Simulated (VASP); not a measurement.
# LiF in VASP: relaxation of the atoms with PBE

Aim: the relaxation of the atoms of LiF with PBE.

All numbers are computed with VASP 6.6.1; they aren't measurements. Logs are shortened: lines on timing, memory, paths and dates and some standing lists are left out, and cuts for length are marked.

**1. The structure**

The cell holds a slab with vacuum, 8 atoms: a = 2.864 Å, b = 2.864 Å, c = 20.075 Å, α = 90.00°, β = 90.00°, γ = 90.00°.

The cell was built by a generator and needn't be a form met in nature.

**2. Relaxation of the atoms, PBE**

INCAR

```
PREC     = Accurate       # precision mode
ENCUT    = 700            # plane-wave cutoff, eV
EDIFF    = 1E-6           # SCF threshold, eV
ISMEAR   = 0              # smearing method
SIGMA    = 0.03           # smearing width, eV
LREAL    = F              # projectors in reciprocal space
LASPH    = T              # aspherical terms in the spheres
NELM     = 120            # most SCF steps
ALGO     = Normal         # electronic algorithm
ISIF     = 2              # what is computed and relaxed
LWAVE    = F              # write WAVECAR
LCHARG   = F              # write CHGCAR
LDIPOL   = T            
IDIPOL   = 3            
DIPOL    = 0.5 0.5 0.500
GGA      = PE             # functional
IBRION   = 2              # ionic algorithm
NSW      = 90             # ionic steps
EDIFFG   = -0.01          # ionic threshold
KPAR     = 2
```

KPOINTS

```
Automatic mesh
0
Gamma
  9 9 1
```

POSCAR

```
LiF
1.0
    2.8639804900      0.0000000000      0.0000000000
    0.0000000000      2.8639804900      0.0000000000
    0.0000000000      0.0000000000     20.0754200000
Li F
4 4
Direct
    0.0000000000      0.0000000000      0.3486851100
    0.5000000000      0.5000000000      0.4495617000
    0.0000000000      0.0000000000      0.5504383000
    0.5000000000      0.5000000000      0.6513148900
    0.5000000000      0.5000000000      0.3486851100
    0.0000000000      0.0000000000      0.4495617000
    0.5000000000      0.5000000000      0.5504383000
    0.0000000000      0.0000000000      0.6513148900
```

Potentials or basis: VASP PAW PBE potentials, release 64 (Li_sv, F).

The run is started by

```console
$ cat potpaw_PBE.64/Li_sv/POTCAR potpaw_PBE.64/F/POTCAR > POTCAR
$ mpirun -np 2 vasp_std > vasp.out
```

OUTCAR:

```text
PREC = Accurate
   ENCUT = 700
   EDIFF = 1E-6
   ISMEAR = 0
   LREAL = F
   LASPH = T
   NELM = 120
   ISIF = 2
   GGA = PE
   IBRION = 2
   NSW = 90
   EDIFFG = -0.01

 ion  position               nearest neighbor table
   1  0.000  0.000  0.349-   6 2.03   5 2.03   5 2.03   5 2.03   5 2.03
   2  0.500  0.500  0.450-   5 2.03   6 2.03   6 2.03   6 2.03   6 2.03   7 2.03
   3  0.000  0.000  0.550-   8 2.03   7 2.03   7 2.03   7 2.03   7 2.03   6 2.03
   4  0.500  0.500  0.651-   7 2.03   8 2.03   8 2.03   8 2.03   8 2.03
   5  0.500  0.500  0.349-   2 2.03   1 2.03   1 2.03   1 2.03   1 2.03
   6  0.000  0.000  0.450-   1 2.03   2 2.03   2 2.03   2 2.03   2 2.03   3 2.03
   7  0.500  0.500  0.550-   4 2.03   3 2.03   3 2.03   3 2.03   3 2.03   2 2.03
   8  0.000  0.000  0.651-   3 2.03   4 2.03   4 2.03   4 2.03   4 2.03

  LATTYP: Found a simple tetragonal cell.
 ALAT       =     2.8639804900
 C/A-ratio  =     7.0096217729

  Lattice vectors:

 A1 = (   2.8639804900,   0.0000000000,   0.0000000000)
 A2 = (   0.0000000000,   2.8639804900,   0.0000000000)
 A3 = (   0.0000000000,   0.0000000000,  20.0754200000)

Analysis of symmetry for initial positions (statically):
=====================================================================
 Subroutine PRICEL returns:
 Original cell was already a primitive cell.

 Routine SETGRP: Setting up the symmetry group for a
 simple tetragonal supercell.

 Subroutine GETGRP returns: Found 16 space group operations
 (whereof  8 operations were pure point group operations)
 out of a pool of 16 trial point group operations.

The static configuration has the point symmetry C_4v.
 The point group associated with its full space group is D_4h.

Analysis of symmetry for dynamics (positions and initial velocities):
=====================================================================
 Subroutine PRICEL returns:
 Original cell was already a primitive cell.

 Routine SETGRP: Setting up the symmetry group for a
 simple tetragonal supercell.

 Subroutine GETGRP returns: Found 16 space group operations
 (whereof  8 operations were pure point group operations)
 out of a pool of 16 trial point group operations.

The dynamic configuration has the point symmetry C_4v.
 The point group associated with its full space group is D_4h.

 Subroutine INISYM returns: Found 16 space group operations
 (whereof  8 operations are pure point group operations),
 and found     1 'primitive' translations

----------------------------------------------------------------------------------------
[... 127 lines left out ...]
 non-spin polarized calculation
 Gauss-broadening in eV      SIGMA  =   0.03
  energy-cutoff  :      700.00
  volume of cell :      164.67
 maximum number of plane-waves:      6964
 NGX is ok and might be reduce to    28
   NGX = 13   NGY = 13   NGZ = 87

--------------------------------------- Ionic step        1  -------------------------------------------

 number of electron      39.9999994 magnetization

 Free energy of the ion-electron system (eV)
  ---------------------------------------------------
  ext. energy  EPLUGINS =         0.00000000
  ---------------------------------------------------
  free energy    TOTEN  =       -38.26282331 eV

  energy without entropy =      -38.26282331  energy(sigma->0) =      -38.26282331

------------------------ aborting loop because EDIFF is reached ----------------------------------------

  FORCE on cell =-STRESS in cart. coord.  units (eV):
  Direction    XX          YY          ZZ          XY          YZ          ZX
  --------------------------------------------------------------------------------------
  -------------------------------------------------------------------------------------
  Total       -1.4808736     -1.4808736     -0.1601438      0.0000000      0.0000000     -0.0000000
  in kB      -14.4086674    -14.4086674     -1.5581738      0.0000000      0.0000000     -0.0000000
  external PRESSURE =     -10.1251695 kB  Pullay stress =       0.0000000 kB
[... 65 lines left out ...]
  FREE ENERGIE OF THE ION-ELECTRON SYSTEM (eV)
  ---------------------------------------------------
  free  energy   TOTEN  =       -38.2770534942 eV

  energy  without entropy=      -38.2770534942  energy(sigma->0) =      -38.27705349

 dipolmoment           0.000000      0.000000      0.000000 electrons x Angstroem

--------------------------------------- Ionic step        3  -------------------------------------------

 number of electron      39.9999973 magnetization

------------------------ aborting loop because EDIFF is reached ----------------------------------------
[... 205 lines left out ...]
--------------------------------------- Ionic step        8  -------------------------------------------

 number of electron      39.9999982 magnetization

 dipolmoment           0.000000      0.000000     -0.000000 electrons x Angstroem

 Free energy of the ion-electron system (eV)
  ---------------------------------------------------
  ext. energy  EPLUGINS =         0.00000000
  ---------------------------------------------------
  free energy    TOTEN  =       -38.28389605 eV

  energy without entropy =      -38.28389605  energy(sigma->0) =      -38.28389605

 E-fermi :  -4.8075     XC(G=0):  -4.5841

 val. band max:       -4.9880283379   @ k =   0.4444   0.0000   0.0000
 cond. band min:       1.8531729391   @ k =   0.0000   0.0000   0.0000
 fundamental gap:      6.8412012770
 Fermi energy:        -4.8075126831

 k-point     1 :       0.0000    0.0000    0.0000
  band No.  band energies     occupation
      1     -46.1898      2.00000
      2     -46.1888      2.00000
      3     -46.0841      2.00000
      4     -46.0535      2.00000
      5     -24.9960      2.00000
      6     -24.7003      2.00000
[... 409 lines left out ...]
     24       9.2288      0.00000
     25       9.5127      0.00000

------------------------ aborting loop because EDIFF is reached ----------------------------------------

 vacuum level on the upper side and lower side of the slab       (xc-potential included)        -0.096        -0.096

  FORCE on cell =-STRESS in cart. coord.  units (eV):
  Direction    XX          YY          ZZ          XY          YZ          ZX
  --------------------------------------------------------------------------------------
  -------------------------------------------------------------------------------------
  Total       -1.4988911     -1.4988911     -0.2584074      0.0000000      0.0000000      0.0000000
  in kB      -14.5839749    -14.5839749     -2.5142634      0.0000000      0.0000000      0.0000000
  external PRESSURE =     -10.5607377 kB  Pullay stress =       0.0000000 kB
[... 23 lines left out ...]
  FREE ENERGIE OF THE ION-ELECTRON SYSTEM (eV)
  ---------------------------------------------------
  free  energy   TOTEN  =       -38.2838960474 eV

  energy  without entropy=      -38.2838960474  energy(sigma->0) =      -38.28389605

 reached required accuracy - stopping structural energy minimisation

 vacuum level on the upper side and lower side of the slab         2.547         2.547
```

Wall time 2.5 min (2 MPI ranks of Intel Xeon 6975P-C (Granite Rapids), shared host); peak memory 0.4 GiB.

What came out:

| Property | Result |
| --- | --- |
| Free energy | -38.2839 eV |
| Energy gained by relaxing | 2.6 meV/atom |
| Ionic steps | 8 |
| Largest force after relaxing | 0.003 eV/Å |
| Band gap on the k mesh | 6.84 eV, indirect (least direct gap 6.94 eV) |

Forces in eV/Å, atoms in the order of the input:
```
Li   0.000  0.000 -0.003
Li   0.000  0.000 -0.001
Li   0.000  0.000  0.001
Li   0.000  0.000  0.003
F    0.000  0.000 -0.003
F    0.000  0.000 -0.001
F    0.000  0.000  0.001
F    0.000  0.000  0.003
```

The path:
```tsv
step	energy change (eV)	largest force (eV/Å)	pressure (GPa)
1	0.0000	0.3176	-1.01
2	-0.0142	0.1673	-1.04
3	-0.0200	0.0736	-1.06
4	-0.0206	0.0458	-1.06
5	-0.0209	0.0208	-1.06
6	-0.0209	0.0275	-1.06
7	-0.0210	0.0173	-1.06
8	-0.0211	0.0033	-1.06
```

Final structure:
```xyz
8
Lattice="2.8640 0.0000 0.0000 0.0000 2.8640 0.0000 0.0000 0.0000 20.0754" Properties=species:S:1:pos:R:3 pbc="T T T"
Li    0.0000    0.0000    7.0343
Li    1.4320    1.4320    9.0099
Li    0.0000    0.0000   11.0655
Li    1.4320    1.4320   13.0411
F     1.4320    1.4320    6.9667
F     0.0000    0.0000    9.0240
F     1.4320    1.4320   11.0514
F     0.0000    0.0000   13.1087
```

Levels at points of the mesh, in eV from the valence-band top:
| k point | band 17 | band 18 | band 19 | band 20 | band 21 | band 22 | band 23 | band 24 |
| --- | --- | --- | --- | --- | --- | --- | --- | --- |
| (0.00, 0.00, 0.00) | -0.19 | -0.19 | -0.10 | -0.10 | 6.84 | 6.91 | 8.12 | 9.20 |

PBE gaps usually lie below the measured ones, often by a third to a half.
